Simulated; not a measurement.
# NaCu (P1): convergence with scf convergence dr2 threshold

Aim: find how far scf convergence dr2 threshold must go before the results for NaCu settle, at r2SCAN. This setting moves, with any that are tied to it; all else stays.

All numbers are computed with an electronic-structure code; they aren't measurements. Logs are shortened: lines on timing, memory, paths and dates and some standing lists are left out, and cuts for length are marked.

### Step 1. The cell of the first run

The typed cell holds 2 atoms: a = 2.942 Å, b = 2.942 Å, c = 4.041 Å, α = 90.00°, β = 90.00°, γ = 90.00°.

The cell was built by a generator and needn't be a form met in nature.

The cell isn't the ideal one: atoms moved at random, drawn with an rms of 0.05 Å.

### Step 2. With scf convergence dr2 threshold 0.01

input.yaml reads:

```yaml
crystal:
  lattice:
    - [2.94223675, 0.0, 0.0]
    - [0.0, 2.94223675, 0.0]
    - [0.0, 0.0, 4.04091276]
  atoms:
    - { symbol: Na, position: [-0.001628, 0.010307, -0.007106] }
    - { symbol: Cu, position: [0.496565, 0.496545, 0.499245] }
hamiltonian:
  xc: r2scan
  pseudopotentials: { kind: paw }
kpoints:
  mp_grid: { grid: [7, 7, 5] }
scf:
  occupations: { method: cold, width: 0.05 }
  convergence: { dr2_threshold: 0.01 }
output:
  forces: true
  stress: true
  eigenvalues: true
```

Potentials or basis: built-in PAW.

Started as:

```bash
$ dft run input.yaml --threads 2 --pin off --max-ram 5632MiB --backend cpu --events-out ev --progress --plain --runs-dir out
```

The log of the run:

```text
Warning: scf.convergence.dr2_threshold = 1e-2 eV is looser than this run's default, which is 1e-7 eV or tighter. The error in the forces grows as the threshold's square root, so leave the key out unless less accurate forces are enough
Warning: output.stress: scf.convergence.dr2_threshold = 1e-2 eV is looser than the 2e-10 eV advised for a printed stress (1e-10 eV for each atom of the cell: 2). What an SCF threshold leaves in a stress goes as its square root, and in the free energy as the threshold itself, and one threshold admits the most on a small cell: of the crystals measured, under no hybrid functional and no lock of the moments, on runs that ended without the residual-converged pass, on stresses that held no estimate of that error, the worst erred by over 100 MPa in a component at 1e-7 eV an atom and by under 5 at 1e-10. Set scf.convergence.dr2_threshold to 2e-10 eV or tighter. The threshold is an SCF's pass mark: one that does not reach it within its budget of iterations ends unconverged, or closes short of it on a stop that the run arms, and scf.convergence.dr2_threshold's page says what that costs each kind of run
Warning: RAYON_NUM_THREADS=2 ignored (pool sized by the plan → 2); use --threads N
Engine: dft, aarch64-unknown-linux-gnu
Pseudopotentials: kind: paw
Pseudopotential: Na, paw, valence charge 9, recommended cutoff 500 eV (meta_gga), Na.paw
Pseudopotential: Cu, paw, valence charge 19, recommended cutoff 500 eV (meta_gga), Cu.paw
Functional definition: r2SCAN
  parameter k0 = 0.174
  parameter k1 = 0.065
  parameter a1 = 4.9479
  exchange = r2scan_x(k0 = k0, k1 = k1, a1 = a1)
  correlation = r2scan_c
Crystal: 2 atoms, lattice volume = 34.981 Å³
Basis set: ecut = 500 eV, 887 PW (Γ), exchange–correlation on 96×96×120 points (64 copies of the dense FFT grid, shifted against one another)
Bands: 18, of which v1, the nominal top of the filled ones, is band 14 counted from 1 (13 counted from 0)
Symmetry: 1 space group operations
Space group: P1 (ITA 1), of the structure as read, at distance tolerance 3.3e-5 Å
k-points: 123 of 245 (time reversal used)
Non-local potential: Na, projectors of the file, l = 0: 3, l = 1: 2, l = 2: 1
Non-local potential: Cu, projectors of the file, l = 0: 3, l = 1: 2, l = 2: 3, l = 3: 1
PAW form: soft (Blöchl's): semilocal exchange-correlation on the pseudo side does not see the compensation charge
PAW frozen core: Na, regenerated for the run's functional (the file was generated under x = pbe(κ = 0.804, μ = 0.2195149727645171), c = pbe(β = 0.06672455060314922))
PAW frozen core: Cu, regenerated for the run's functional (the file was generated under x = pbe(κ = 0.804, μ = 0.2195149727645171), c = pbe(β = 0.06672455060314922))
PAW one-centre angular grid: Na, 302 points (default); XC on 339 of its mesh's 2595 points in the sphere
PAW one-centre angular grid: Cu, 590 points (default); XC on 160 Gauss nodes
Initial density: superposition of atomic densities (neutral atoms: chi_scale 0, normalization atom), corrected by the library's trained network
Initial wavefunctions: pseudopotential atomic-orbital guess
Functional: x = r2scan, c = r2scan; τ floored in thin density (d = 2e-4 eV/Å³)
SCF iter   1: F=—  HF=-8118.978072 eV  |F-HF|=—  |Δ(HF+E_count)|=         —  Δρ=2.71e-2  dr2=1.60e-1  dr2_τ=2.06e-3  ethr=1.77e-3  ⟨swp⟩=5.5  Hψ=9695  notcnv=0
preconditioner: auto → none  [insulator: Δε(μ)=0.162 eV  Ē_g=16.589 eV  σ=0.050 eV  W_gap=0.62  n_scr=6 (ndim 8)  ℏωp=26.6 eV  f_vac=0.000  D(μ)=1.97/eV (n_scr^D=20)  ε∞_Penn≈3.6]
SCF iter   2: F=—  HF=-8119.044229 eV  |F-HF|=—  |Δ(HF+E_count)|=   6.62e-2  S|Δr|=    0.00e0  Δρ=4.34e-2  dr2=4.21e-1  dr2_τ=1.87e-3  ethr=5.71e-4  ⟨swp⟩=3.2  Hψ=5401  notcnv=0  defer=10  recentre
SCF iter   3: F=—  HF=-8118.964864 eV  |F-HF|=—  |Δ(HF+E_count)|=   7.94e-2  S|Δr|=    0.00e0  Δρ=7.90e-3  dr2=1.48e-2  dr2_τ=3.18e-4  ethr=5.71e-4  ⟨swp⟩=2.1  Hψ=3901  notcnv=0  defer=10
SCF iter   4: F=-8118.962944 eV  HF=-8118.962973 eV  |F-HF|=2.93e-5  |Δ(HF+E_count)|=   1.89e-3  S|Δr|=    0.00e0  Δρ=6.20e-4  dr2=6.97e-5  dr2_τ=1.03e-5  ethr=3.57e-5  ⟨swp⟩=3.9  Hψ=11496  notcnv=0
SCF 1 converged in 4 iterations: F = -8118.962944 eV  dr2 = 6.97e-5
SCF converged after 4 iterations
Stability not checked: this state was not tested for a lower state beside it, because cold or Methfessel-Paxton smearing, or corrected tetrahedra, fill the levels in a way that the test cannot read (fill_not_monotonic; see scf.lower_state_search)
Free energy (F): -8118.962944 eV
Harris-Foulkes:  -8118.962973 eV  (|F-HF|=2.93e-5)
Internal energy: -8118.962054 eV  (E = F + TS)
E sigma→0 (E₀):  -8118.962647 eV
Entropy (-TS):   -0.000890 eV (-0.445 meV/atom)
Fermi energy:    7.948588 eV
Step filling:    the computed levels leave a gap of 0.0000 eV = 0.0 smearing widths at the electron count; against every level under it full and every level over it empty, smearing changes F+E_penalty+E_count by -0.882 meV and its σ→0 estimate by -0.585 meV
--- Per-component energies (eV) ---
  E_band       = -731.325113
  E_kinetic    = 421.506917
  E_local      = -6337.545121  (includes V_loc(G=0)·N_el)
  E_nonlocal   = 516.372864
  E_hartree    = 2692.076661
  E_xc         = -118.592176
  E_vxc        = -177.251189  (∫ρ·V_xc dr)
  E_paw        = -1950.884293  (= ΣΔE_a)
  E_vpaw       = -553.077527  (= ΣTr[D̂ρ^β])
  E_aug_tail   = 0.000142  (compensation charges beyond the density's cutoff)
  E_vtau       = 13.864887  (kinetic-family band-sum trace: ∫τ·v_τ [+ j·A + Jᵃ·Aᵃ] dr)
  E_ewald      = -3341.569673
  E_core_change = -0.327375  (= ΣΔE_core)
  E_smearing   = -0.000890  (= −TS)
  E_closure    = -0.000000  (closes the sum)
  Σ components = -8118.962944   (vs F -8118.962944, Δ=0.00e0)
--- Forces (eV/Å), atoms counted from 1 ---
  atom   1  Na    -0.00863088    -0.06556906     0.07613064
  atom   2  Cu     0.00863645     0.06558976    -0.07779311
  max |Σ_I F_I| component: 1.66e-3 eV/Å
--- Stress (GPa, compression-positive) ---
        0.161084       0.001727      -0.003868
        0.001728       0.125686      -0.028944
       -0.003868      -0.028946       3.395050
  P = ⅓ Tr σ = 1.2273 GPa (12.273 kbar)
--- Band table (eV; the first three rows and the last of 123) ---
  k-point 0: bands = ["-108.0746", "-63.9659", "-63.8781", "-63.8780", "-46.7137", "-17.1021", "-17.0862", "-17.0862", "1.6265", "4.9304", "4.9674", "5.6979", "5.6983", "5.9692", "10.8172", "13.5804", "19.2559", "19.2913"]
  k-point 1: bands = ["-108.0746", "-63.9659", "-63.8781", "-63.8780", "-46.7136", "-17.1074", "-17.0861", "-17.0861", "1.9831", "4.9668", "4.9753", "5.6902", "5.6905", "5.9697", "8.6123", "16.3626", "19.4957", "19.5257"]
  k-point 2: bands = ["-108.0746", "-63.9660", "-63.8781", "-63.8780", "-46.7134", "-17.1161", "-17.0859", "-17.0859", "2.8229", "4.9881", "5.1480", "5.6777", "5.6779", "5.9707", "6.2298", "19.9992", "20.0069", "20.2716"]
  k-point 122: bands = ["-108.0740", "-63.9650", "-63.8878", "-63.8792", "-46.6982", "-17.2564", "-17.1027", "-17.0786", "4.8012", "5.1187", "5.2975", "5.4492", "5.6277", "6.6215", "9.0070", "11.8078", "15.9148", "18.6952"]
```

It took 7.6 s on 2 threads of Arm Neoverse V2, shared host; peak memory 0.45 GiB.

What came out:

- Free energy: -8118.9629 eV
- Pressure: 1.2 GPa
- Largest force: 0.102 eV/Å
- Band gap on the k mesh: none (metal or under the smearing width)

### Step 3. With scf convergence dr2 threshold 0.001

input.yaml, as its differences from that of step 2:

```diff
@@ -15,3 +15,3 @@
   occupations: { method: cold, width: 0.05 }
-  convergence: { dr2_threshold: 0.01 }
+  convergence: { dr2_threshold: 0.001 }
 output:
```

Potentials or basis: built-in PAW.

Started as:

```bash
$ dft run input.yaml --threads 2 --pin off --max-ram 5632MiB --backend cpu --events-out ev --progress --plain --runs-dir out
```

It took 7.6 s on 2 threads of Arm Neoverse V2, shared host; peak memory 0.45 GiB.

Results:

| Property | Result |
| --- | --- |
| Free energy | -8118.9630 eV |
| Pressure | 1.2 GPa |
| Largest force | 0.101 eV/Å |
| Band gap on the k mesh | none (metal or under the smearing width) |

### Step 4. With scf convergence dr2 threshold 0.0001

input.yaml, as its differences from that of step 3:

```diff
@@ -15,3 +15,3 @@
   occupations: { method: cold, width: 0.05 }
-  convergence: { dr2_threshold: 0.001 }
+  convergence: { dr2_threshold: 0.0001 }
 output:
```

Started as:

```bash
$ dft run input.yaml --threads 2 --pin off --max-ram 5632MiB --backend cpu --events-out ev --progress --plain --runs-dir out
```

Wall time 7.5 s (2 threads of Arm Neoverse V2, shared host); peak memory 0.45 GiB.

What came out:

* Free energy: -8118.9630 eV
* Pressure: 1.2 GPa
* Largest force: 0.101 eV/Å
* Band gap on the k mesh: none (metal or under the smearing width)

### Step 5. With scf convergence dr2 threshold 1e-05

input.yaml, as its differences from that of step 4:

```diff
@@ -15,3 +15,3 @@
   occupations: { method: cold, width: 0.05 }
-  convergence: { dr2_threshold: 0.0001 }
+  convergence: { dr2_threshold: 1.0e-05 }
 output:
```

Started as:

```bash
$ dft run input.yaml --threads 2 --pin off --max-ram 5632MiB --backend cpu --events-out ev --progress --plain --runs-dir out
```

Wall time 8.6 s (2 threads of Arm Neoverse V2, shared host); peak memory 0.45 GiB.

What came out:

- Free energy: -8118.9630 eV
- Pressure: 1.2 GPa
- Largest force: 0.102 eV/Å
- Band gap on the k mesh: none (metal or under the smearing width)

### Step 6. With scf convergence dr2 threshold 1e-06

input.yaml, as its differences from that of step 5:

```diff
@@ -15,3 +15,3 @@
   occupations: { method: cold, width: 0.05 }
-  convergence: { dr2_threshold: 1.0e-05 }
+  convergence: { dr2_threshold: 1.0e-06 }
 output:
```

Potentials or basis: built-in PAW.

Started as:

```bash
$ dft run input.yaml --threads 2 --pin off --max-ram 5632MiB --backend cpu --events-out ev --progress --plain --runs-dir out
```

It took 8 s on 2 threads of Arm Neoverse V2, shared host; peak memory 0.45 GiB.

It converged, with:

| Quantity | Value |
| --- | --- |
| Free energy | -8118.9630 eV |
| Pressure | 1.2 GPa |
| Largest force | 0.102 eV/Å |
| Band gap on the k mesh | none (metal or under the smearing width) |

### Step 7. With scf convergence dr2 threshold 1e-07

input.yaml, as its differences from that of step 6:

```diff
@@ -15,3 +15,3 @@
   occupations: { method: cold, width: 0.05 }
-  convergence: { dr2_threshold: 1.0e-06 }
+  convergence: { dr2_threshold: 1.0e-07 }
 output:
```

Started as:

```bash
$ dft run input.yaml --threads 2 --pin off --max-ram 5632MiB --backend cpu --events-out ev --progress --plain --runs-dir out
```

It took 7.7 s on 2 threads of Arm Neoverse V2, shared host; peak memory 0.45 GiB.

It converged, with:

- Free energy: -8118.9630 eV
- Pressure: 1.2 GPa
- Largest force: 0.101 eV/Å
- Band gap on the k mesh: none (metal or under the smearing width)

### Step 8. With scf convergence dr2 threshold 1e-09

input.yaml, as its differences from that of step 7:

```diff
@@ -15,3 +15,3 @@
   occupations: { method: cold, width: 0.05 }
-  convergence: { dr2_threshold: 1.0e-07 }
+  convergence: { dr2_threshold: 1.0e-09 }
 output:
```

Started as:

```bash
$ dft run input.yaml --threads 2 --pin off --max-ram 5632MiB --backend cpu --events-out ev --progress --plain --runs-dir out
```

Wall time 8.5 s (2 threads of Arm Neoverse V2, shared host); peak memory 0.45 GiB.

Results (log left out):

| Item | Value |
| --- | --- |
| Free energy | -8118.9630 eV |
| Pressure | 1.2 GPa |
| Largest force | 0.101 eV/Å |
| Band gap on the k mesh | none (metal or under the smearing width) |

### Step 9. With scf convergence dr2 threshold 1e-11

input.yaml, as its differences from that of step 8:

```diff
@@ -15,3 +15,3 @@
   occupations: { method: cold, width: 0.05 }
-  convergence: { dr2_threshold: 1.0e-09 }
+  convergence: { dr2_threshold: 1.0e-11 }
 output:
```

Potentials or basis: built-in PAW.

Started as:

```bash
$ dft run input.yaml --threads 2 --pin off --max-ram 5632MiB --backend cpu --events-out ev --progress --plain --runs-dir out
```

Wall time 9.4 s (2 threads of Arm Neoverse V2, shared host); peak memory 0.45 GiB.

The run converged. Its results:

| Property | Result |
| --- | --- |
| Free energy | -8118.9630 eV |
| Pressure | 1.2 GPa |
| Largest force | 0.101 eV/Å |
| Band gap on the k mesh | none (metal or under the smearing width) |

### Step 10. The series at a glance

```tsv
scf convergence dr2 threshold	energy less the tightest run, at zero smearing (meV/atom)	SCF cycles	CPU time (s)	peak memory (GiB)
0.01	0.04	4	15	0.45
0.001	0.00	5	15	0.45
0.0001	0.00	5	15	0.45
1e-05	0.00	6	17	0.45
1e-06	0.00	6	16	0.45
1e-07	0.00	7	15	0.45
1e-09	0.00	9	17	0.45
1e-11	0.00	10	19	0.45
```

Against the tightest run, the energy stays within 1 meV/atom from 0.01 on. The tightest run that finished is the yardstick and may itself not be fully converged.

Caveats: the PAW data sets come from PBE, with cores solved anew for the run's functional, which leaves a small shift of forces and pressure.
